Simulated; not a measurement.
# Mg, A15: geometry optimisation

Computed with an electronic-structure code, DFT, revPBE, plane waves (420 eV) with PAW, scalar-relativistic. (PAW data from PBE, frozen cores regenerated.)

k-point mesh 5×5×5, Fermi-Dirac smearing 0.1 eV, no spin polarisation. Cell and atoms relax.

Starting structure:

```
CELL_PARAMETERS angstrom
5.70720 0.00000 0.00000
0.00000 5.70720 0.00000
0.00000 0.00000 5.70720
ATOMIC_POSITIONS crystal
Mg 0.00000 0.00000 0.00000
Mg 0.50000 0.50000 0.50000
Mg 0.25000 0.00000 0.50000
Mg 0.75000 0.00000 0.50000
Mg 0.50000 0.25000 0.00000
Mg 0.50000 0.75000 0.00000
Mg 0.00000 0.50000 0.25000
Mg 0.00000 0.50000 0.75000
```

Task: What cell does the relaxation end in?

Result: Pm-3n with a = 5.777 Å; 24.10 Å³ per atom against 23.24 at the start (3.7 %).

Task: How much energy does the relaxation gain?

Result: 3.4 meV per atom.

The revPBE relaxation behind this (8 atoms in its input) took 4.5 s on 4 threads of Arm Neoverse V1, with a peak memory of 0.48 GiB. The host was shared, and the program was a development build.
